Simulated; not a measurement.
All numbers below come from DFT PBE, scalar-relativistic, plane waves, PAW. All cells share a 420 eV cutoff and Γ-centred k meshes spaced about 0.3 Å⁻¹ or finer (0.25 for metals, 2π included). No spin polarisation.

These are static total energies at zero pressure.

Two relaxed structures of In₃B₂H₃:

1.

```
In B H
1.0
     2.89154   -4.69543    0.00000
     2.89154    4.69543    0.00000
     0.00000    0.00000    4.86186
In B H
3 2 3
Direct
  0.83077 0.16923 0.50000
  0.16923 0.83077 0.50000
  0.50000 0.50000 0.00000
  0.13086 0.13086 0.00000
  0.86914 0.86914 0.00000
  0.32530 0.32530 0.50000
  0.67470 0.67470 0.50000
  0.50000 0.50000 0.50000
```

2.

```
In B H
1.0
     5.89578    0.00000    0.00000
     0.00000    5.89578    0.00000
     0.00000    0.00000    3.54614
In B H
3 2 3
Direct
  0.50000 0.00000 0.00000
  0.00000 0.50000 0.00000
  0.00000 0.00000 0.00000
  0.50000 0.50000 0.00000
  0.50000 0.50000 0.50000
  0.50000 0.00000 0.50000
  0.00000 0.50000 0.50000
  0.00000 0.00000 0.50000
```

Question: Which form is favoured at zero pressure, and by what margin per atom?

Answer: They are level within the accuracy (under 1 meV/atom apart). Cell 1 has space group Cmmm (No. 65), 16.5 Å³/atom and no gap on its mesh; cell 2 has space group P4/mmm (No. 123), 15.4 Å³/atom and no gap. The shortest distance is 1.01 Å (H–H) in cell 1 and 1.77 Å (In–H and B–B) in cell 2. Cell 1 holds B–B pairs (shortest 1.51 Å); cell 2 holds B–B chains (shortest 1.77 Å). Even the lower one lies +0.71 eV/atom against the reference forms of the elements (uncorrected), so neither is stable at this level. In cell 1, In on a site of symmetry m2m has 2 H at 2.46 Å and 4 B at 3.00 Å; B is surrounded by 1 B at 1.51 Å and 1 In at 2.13 Å; around H on a site of symmetry 2mm lie 1 H at 1.01 Å, 1 H at 2.02 Å, 2 In at 2.46 Å and 2 In at 2.63 Å; 2 more sites not described. In cell 2, In on a site of symmetry mmm is surrounded by 2 H at 1.77 Å; around B on its first site lie 2 B at 1.77 Å; around H on a site of symmetry mmm lie 2 In at 1.77 Å; 3 more sites not described. Both come from trial cells of a structure search, whose lowest cell (P1, 15.6 Å³/atom) lies 0.56 eV/atom below the lower of the two.

The k mesh leaves some 4 meV/atom of noise in the energy of each metallic cell. With hydrogen, zero-point motion can shift such differences by 10 meV/atom or more. Cells relaxed within their symmetry can be saddle points. Some candidate types were left out of the draw beforehand, so a known form may be missing.

Run times: 3 of the runs behind this (PBE cell relaxation; inputs of 8 atoms) needed 59 s to 7 min of wall time each, on 1 to 4 threads of Intel Xeon at 2.7 GHz. Launch command of the longest: `dft run input.yaml --threads 4 --pin off --max-ram 10240MiB --backend cpu --events-out ev --progress --plain --runs-dir out`. The hosts were shared with other jobs. The program was a development build.
